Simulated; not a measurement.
These are results of DFT PBE, scalar-relativistic, plane waves, PAW, not measurements. Settings: cutoff 420 eV, Γ-centred meshes spaced at most about 0.3 Å⁻¹, and about 0.25 Å⁻¹ or finer for metals (2π included), Gaussian smearing. Spin is collinear in cells that carry moments; the others ran without spin or lost their moments.

These are static total energies at zero pressure.

Problem. Order these relaxed structures of PdWSe₄ by energy, lowest first, with the energy over the lowest of them.
A.
(no moments)
```
Pd W Se
1.0
     4.90644    0.00000    0.00000
    -2.45322    4.24910    0.00000
     0.00000    0.00000    7.24332
Pd W Se
1 1 4
Direct
  0.00000 0.00000 0.00000
  0.66667 0.33333 0.00000
  0.33333 0.66667 0.00000
  0.16690 0.33380 0.50000
  0.66620 0.83310 0.50000
  0.16690 0.83310 0.50000
```

B.
(parallel moments up to 0.6 μB)
```
W Pd Se
1.0
     0.00000    5.53998    5.53998
     5.53998    0.00000    5.53998
     5.53998    5.53998    0.00000
W Pd Se
1 1 4
Direct
  0.50000 0.50000 0.50000
  0.25000 0.25000 0.25000
  0.86293 0.37902 0.37902
  0.37902 0.86293 0.37902
  0.37902 0.37902 0.86293
  0.37902 0.37902 0.37902
```

Solution. B (0 meV/atom), A (991 meV/atom). Forms: B F-43m; A P-6m2. Counting Se atoms around Pd and W (those within 1.25 times the shortest such distance or 1.15 times the sum of covalent radii, 1.27 where that leaves under three): B has Pd 4, W 4; A has Pd 3, W 3. A holds Se–Se nets (shortest 2.45 Å); in B the shortest Se–Se distance is 3.79 Å. Both come from invented guesses. Even the lowest of the cells shown lies +0.16 eV/atom against the elements.

Weakly bound directions are ill-defined at this level, which has no dispersion term (P-6m2), and this can change margins and order among such cells. These runs have no spin–orbit coupling, which can matter for W. The magnetic state reached may not be the lowest. Cells relaxed within their symmetry can be saddle points. Some candidate types were left out of the draw beforehand, so a known form may be missing.
